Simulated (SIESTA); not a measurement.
Runs of SIESTA 5.4.2 on PtPb. The structure is cubic, space group F-43m (No. 216). Conventional cell: a = 5.730 Å, b = 5.730 Å, c = 5.730 Å, α = 90.00°, β = 90.00°, γ = 90.00°. Pt (site symmetry -43m) has 4 Pb at 2.48 Å as nearest neighbours. Around Pb (site symmetry -43m) lie 4 Pt at 2.48 Å. The cell was built by a generator and needn't be a form met in nature.

```csv
task,level,potentials or basis,spin,cell,optimiser,force tolerance,broadening (eV),window to (eV),optical mesh offset,energy shift,gap on the mesh (eV),pressure (GPa),relaxed volume (Å³/atom)
relaxation of cell and atoms,LDA,"PseudoDojo 0.4 standard (LDA files), DZP (energy shift 0.002 Ry)",off,relaxed,CG,0.04 eV/Å,-,-,-,0.002 Ry,none,0.0,(a)
relaxation of cell and atoms,xPBE,"PseudoDojo 0.4 standard (PBE files, fully relativistic), SZP (energy shift 0.01 Ry)","non-collinear, ferromagnetic start, SOC",relaxed from: volume scaled by 0.92,CG,0.02 eV/Å,-,-,-,0.01 Ry,none,-0.1,30.55
band structure,LDA,"PseudoDojo 0.4 standard (LDA files), DZP (energy shift 0.002 Ry)",off,relaxed by the run before,-,-,-,-,-,0.002 Ry,none,0.0,-
optical spectrum,LDA,"PseudoDojo 0.4 standard (LDA files), DZP (energy shift 0.002 Ry)",off,relaxed by the run before,-,-,0.1 eV,30 eV,true,0.002 Ry,none,0.0,-
```

Alike in all rows: k mesh 6 × 6 × 6; smearing fermi-dirac 0.05 eV; grid cutoff 800 Ry.

Question: Estimate the missing entries.

Answer: (a) 29.04.

Caveats: the basis of atomic orbitals isn't converged, which shifts pressures, moduli and gaps; semicore shells carry a single zeta, which can move pressures by several GPa and volumes by a few percent (some runs); the volume moved by over 15 % (some runs); short orbitals over semicore shells can move pressures by several GPa (some runs); the potentials were made for another functional, which shifts forces and pressure (some runs); spin-orbit coupling is left out, which moves the levels of the heavy elements (some runs); the basis holds too few empty states to meet the f-sum rule, so the spectrum is short of weight at high energy (some runs).

A k mesh can miss the band edges, and rows without SOC leave out spin-orbit coupling on Pb, Pt.

A gap of «none» marks a metal or a gap under the smearing width.

Time and hardware: 4 timed runs behind this (inputs of 2 atoms) needed 62 s to 22 min of wall time each, on one thread of AMD EPYC 7B13 (Zen 3) or Intel Xeon at 2.6 GHz (Ice Lake). Among them: LDA band structure, 62 s; LDA cell relaxation, 5.6 min; xPBE cell relaxation with spin-orbit coupling, 22 min. Launch command of the longest: `siesta < PtPb.fdf > PtPb.out 2>&1`. The times give a sense of scale, and aren't a controlled comparison. The hosts were shared with other jobs.
